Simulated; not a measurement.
## CuO, one cell by several methods

```xyz
2
Lattice="2.6368 0.0000 0.0000 0.0000 2.6368 0.0000 0.0000 0.0000 2.6368" Properties=species:S:1:pos:R:3 pbc="T T T"
Cu    0.0000    0.0000    0.0000
O     1.3184    1.3184    1.3184
```

Atoms are numbered in the order listed.

The conventional cell has a = 2.637 Å, b = 2.637 Å, c = 2.637 Å, α = 90.00°, β = 90.00°, γ = 90.00°. Cu (atom 1) is surrounded by 8 O at 2.28 Å. Around O (atom 2) lie 8 Cu at 2.28 Å.

The cell was built from the CsCl type and relaxed in the same program, and has space group Pm-3m; it needn't be a known or the stable phase.

Methods: DFT, PBE, PAW with the program's default frozen-core files, scalar-relativistic; DFT, PBE, all-electron PAW with datasets made for the crystal, scalar-relativistic; DFT, PBE, all-electron LAPW, scalar-relativistic.

For PAW: a Γ-centred 12×12×12 k mesh, Fermi–Dirac smearing of 0.08 eV, cutoff 420 eV, no spin polarisation. The crystal-made all-electron datasets (AE datasets) take a cutoff of 360 eV at this cell. LAPW targets a basis error of 0.25 meV/atom. The runs share mesh, smearing and spin set-up. Plane-wave (PAW) pressures include the program's estimate of the Pulay term.

Stress and pressure are positive in compression.

Levels count from the Fermi level.

```
                      quantity     PAW  AE datasets    LAPW
                pressure (GPa)    0.00        -0.02   -0.02
highest filled level at R (eV)  -1.099       -1.099  -1.099
  lowest empty level at R (eV)   0.306        0.306   0.306
highest filled level at X (eV)  -1.102       -1.101  -1.101
  lowest empty level at X (eV)   0.397        0.398   0.398
highest filled level at Γ (eV)  -1.552       -1.551  -1.551
  lowest empty level at Γ (eV)   0.673        0.676   0.676
```

PAW's pressure differs from the LAPW value by +0.02 GPa.

Run times: 3 timed runs behind this (inputs of 2 atoms) needed 12 to 21 s of wall time each, on one thread of Arm Neoverse V2. Launch command: `dft run input.yaml --threads 1 --pin off --max-ram 2048MiB --backend cpu --events-out ev --progress --plain --runs-dir out`. The hosts were shared, and the program was a development build.
